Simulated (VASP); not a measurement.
# Settings for ZnO: deformation potentials

ZnO, P6_3mc (no. 186), 4 atoms in the cell. PBE, strained cells; PAW potentials Zn, O (PBE set). VASP 6.6.1.

Wanted: gap against ln V within 0.1 eV.

The series start from Relative volume step: 0.02; Cutoff (eV): 500; k-point spacing (1/Å): 0.3. Each series keeps the choices made before it, and each single choice may use up half of a tolerance. Times cover all steps of a run.

## Relative volume step

| Relative volume step | Gap against ln V (eV) | Time (s) |
|---|---|---|
| 0.06 | -1.49 | 185 |
| 0.02 | -1.49 | 194 |
| 0.01 (reference) | -1.49 | 191 |

Chosen: 0.06, the loosest value from which every tighter one stays within half of the tolerance.

## Cutoff (eV)

| Cutoff (eV) | Gap against ln V (eV) | Time (s) |
|---|---|---|
| 300 | -0.98 | 173 |
| 500 | -1.49 | 185 |
| 640 (reference) | -1.49 | 211 |

Chosen: 500.

## k-point spacing (1/Å)

| k-point spacing (1/Å) | Gap against ln V (eV) | Time (s) |
|---|---|---|
| 0.7 | -1.50 | 166 |
| 0.3 | -1.49 | 185 |
| 0.2 (reference) | -1.49 | 219 |

Chosen: 0.7.

## All choices together

| Input | Gap against ln V (eV) | Time (s) |
|---|---|---|
| quick settings (naive) | -1.13 | 159 |
| chosen settings | -1.50 | 166 |
| reference settings throughout | -1.49 | 277 |

The tolerance is met.

## The input

INCAR.step1:
```
SYSTEM = ZnO
PREC = Accurate
ENCUT = 600
EDIFF = 1E-7
ISMEAR = 0
SIGMA = 0.05
ALGO = Normal
LREAL = .False.
LASPH = .True.
NELM = 100
LWAVE = .False.
LCHARG = .False.
IBRION = 2
NSW = 30
ISIF = 3
EDIFFG = -0.005
KPAR = 4
```

INCAR.step2, as INCAR.step1 but for:
```
- ENCUT = 600
- EDIFF = 1E-7
- NSW = 30
- ISIF = 3
+ ENCUT = 500
+ EDIFF = 1E-6
+ NSW = 15
```

KPOINTS.step1:
```
k-points
0
Gamma
  8 8 5
```

KPOINTS.step2:
```
Automatic mesh
0
Gamma
  4 4 2
  0 0 0
```

POSCAR.step1:
```
ZnO
1.0
    3.2493080000      0.0000000000      0.0000000000
   -1.6246540000      2.8139832700      0.0000000000
    0.0000000000      0.0000000000      5.2057090000
Zn O
2 2
Direct
    0.6666666700      0.3333333300      0.0000000000
    0.3333333300      0.6666666700      0.5000000000
    0.3333333300      0.6666666700      0.8790100000
    0.6666666700      0.3333333300      0.3790100000
```

POSCAR.step2:
```
ZnO
1.0
    3.2861331942      0.0000000000      0.0000000000
   -1.6430665971      2.8458748236      0.0000000000
    0.0000000000      0.0000000000      5.3024725588
Zn O
2 2
Direct
    0.6666666700      0.3333333300      0.9999368280
    0.3333333300      0.6666666700      0.4999368280
    0.3333333300      0.6666666700      0.8790731720
    0.6666666700      0.3333333300      0.3790731720
```

POSCAR.step3:
```
ZnO
1.0
    3.3505835410      0.0000000000      0.0000000000
   -1.6752917705      2.9016904611      0.0000000000
    0.0000000000      0.0000000000      5.4064690115
Zn O
2 2
Direct
    0.6666666700      0.3333333300      0.9999368280
    0.3333333300      0.6666666700      0.4999368280
    0.3333333300      0.6666666700      0.8790731720
    0.6666666700      0.3333333300      0.3790731720
```

POSCAR.step4:
```
ZnO
1.0
    3.2190504284      0.0000000000      0.0000000000
   -1.6095252142      2.7877794443      0.0000000000
    0.0000000000      0.0000000000      5.1942284604
Zn O
2 2
Direct
    0.6666666700      0.3333333300      0.9999368280
    0.3333333300      0.6666666700      0.4999368280
    0.3333333300      0.6666666700      0.8790731720
    0.6666666700      0.3333333300      0.3790731720
```

Commands (each step's output is kept before the next begins):
```
cat potpaw_PBE.64/Zn/POTCAR potpaw_PBE.64/O/POTCAR > POTCAR
cp INCAR.step1 INCAR
cp KPOINTS.step1 KPOINTS
cp POSCAR.step1 POSCAR
mpirun -np 4 vasp_std > vasp.out
rm WAVECAR CHG
cp INCAR.step2 INCAR
cp KPOINTS.step2 KPOINTS
cp POSCAR.step2 POSCAR
mpirun -np 4 vasp_std > vasp.out
rm WAVECAR CHG
cp POSCAR.step3 POSCAR
mpirun -np 4 vasp_std > vasp.out
rm WAVECAR CHG
cp POSCAR.step4 POSCAR
mpirun -np 4 vasp_std > vasp.out
```

The chosen input took VASP 6.6.1 166 s on 4 cores (Intel Xeon Platinum 8375C @ 2.90GHz (Ice Lake)), a shared host.
